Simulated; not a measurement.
Computed with an electronic-structure code, DFT PBE, scalar-relativistic, plane waves, PAW. All cells share a 420 eV cutoff and Γ-centred k meshes spaced at most about 0.3 Å⁻¹ (about 0.25 or finer for metals, 2π included). No spin polarisation.

All energies are static (0 K, no zero-point motion).

Question: Order these relaxed structures of BeCl3 by energy, lowest first, with the energy over the lowest of them.
A. Space group P6_322 (No. 182), hexagonal, a = 5.785 Å, c = 5.023 Å. Around Be lie 6 Cl at 2.28 Å; around Cl lie 2 Be at 2.28 Å.
B. Space group Pm-3m (No. 221), cubic, a = 4.491 Å. Be is surrounded by 6 Cl at 2.25 Å; Cl has 2 Be at 2.25 Å.

Answer: A (0 meV/atom), B (18 meV/atom). Forms: A P6_322; B ReO3 type, Pm-3m. Counting Cl atoms around Be (those within 1.25 times the shortest such distance or 1.15 times the sum of covalent radii): A has Be 6; B has Be 6. Both come from invented guesses.

For metals, differences of a few meV/atom aren't resolved. In Pm-3m an odd number of electrons in the primitive cell allows no gap without spin; a larger cell or a magnetic state could open one. A magnetic state wasn't ruled out in cells without spin, among them P6_322, Pm-3m. Cells relaxed within their symmetry can be saddle points. Some candidate types were left out of the draw beforehand, so a known form may be missing.
